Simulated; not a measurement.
## Mn, fcc: geometry optimisation

The calculation used DFT, revPBE, plane waves (420 eV) with PAW, scalar-relativistic. The PAW files were generated under PBE, with cores re-solved for the functional.

k-point mesh 12×12×9, Fermi-Dirac smearing 0.05 eV, starting moments 3.00, -3.00 μB. Cell and atoms relax.

Starting structure:

```yaml
crystal:
  lattice:
    - [2.5517904449, 0.0, 0.0]
    - [0.0, 2.5517904449, 0.0]
    - [0.0, 0.0, 3.6087766556]
  atoms:
    - { symbol: Mn, position: [0.0, 0.0, 0.0], spin: 3.0 }
    - { symbol: Mn, position: [0.5, 0.5, 0.5], spin: -3.0 }
hamiltonian:
  xc: revpbe
  pseudopotentials:
    kind: paw
    paw:
      Mn: "pseudopotentials/Mn.paw"
basis:
  ecutwfc: 420
  fft_grid_basis: typed
kpoints:
  mp_grid: { grid: [12, 12, 9], shift: [0, 0, 0] }
magnetization:
  spin_polarized: true
scf:
  occupations: { method: fermi_dirac, width: 0.05 }
relax:
  max_steps: 60
  f_tol: 0.01
  cell: {}
```

**Question.** The pressure at the start is 1.6 GPa. By how much does the volume change?

**Answer.** From 11.75 to 11.85 Å³ per atom, 0.8 %. The final cell has a = 2.599 Å, c = 3.507 Å (c/a = 1.349).

**Question.** How much energy does the relaxation gain?

**Answer.** 9.4 meV per atom.

**Question.** Which magnetic state does it end in?

**Answer.** antiferromagnetic, largest moment 2.05 μB in the atomic sphere; moments 2.05, -2.05 μB.

The revPBE relaxation behind this (2 atoms in its input) took 31 s of wall time on 2 threads of Intel Xeon Platinum 8259CL (Skylake/Cascade Lake). The host was shared, and the program was a development build.
